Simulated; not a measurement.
Ordered cells of (Mg,Cd)Te on the zincblende lattice and the end members MgTe and CdTe in the same lattice type (33.80 and 35.29 Å³ an atom), all relaxed with r2SCAN in a PAW code; x is the share of Cd. No spin polarisation and no zero-point or thermal terms; whether a cell exists isn't addressed.

- MgCdTe2 (R3m, 4 atoms): it is trigonal, R3m (No. 160); conventional cell a = 4.609 Å, c = 22.510 Å, 34.51 Å³ an atom. Mg is surrounded by 4 Te at 2.80 Å; Cd is surrounded by 4 Te at 2.84 Å; Te is surrounded by 3 Mg at 2.80 Å and 1 Cd at 2.84 Å; Te is surrounded by 1 Mg at 2.80 Å and 3 Cd at 2.84 Å.
- MgCdTe2 (P-4m2, 4 atoms): the symmetry is P-4m2 (No. 115, tetragonal); conventional cell a = 4.613 Å, c = 6.486 Å, 34.50 Å³ an atom. Mg has 4 Te at 2.80 Å; Te has 2 Mg at 2.80 Å and 2 Cd at 2.84 Å; Cd has 4 Te at 2.84 Å.

Q: How far does each cell lie from the end members in energy and in volume?

A:
```
                    cell      x  energy above the end members (meV/atom)  volume against the straight line (%)
  MgCdTe2 (R3m, 4 atoms)  0.500                                       +1                                  -0.1
MgCdTe2 (P-4m2, 4 atoms)  0.500                                       +1                                  -0.1
```
The energies are static r2SCAN values for these orderings, counted from the weighted end members.

Timing: 17 timed runs behind this (inputs of 2 to 4 atoms) needed 2.5 to 76 s of wall time each (median 7.6 s), on 2 to 4 threads of Arm Neoverse V1 or Arm Neoverse V2 (where recorded). Of these: r2SCAN single point (4 runs), 2.5 to 20 s each; r2SCAN relaxation (4 runs), 6.8 to 76 s each. This isn't a like-for-like benchmark. Some hosts were shared, so the times are rough. The program was a development build.
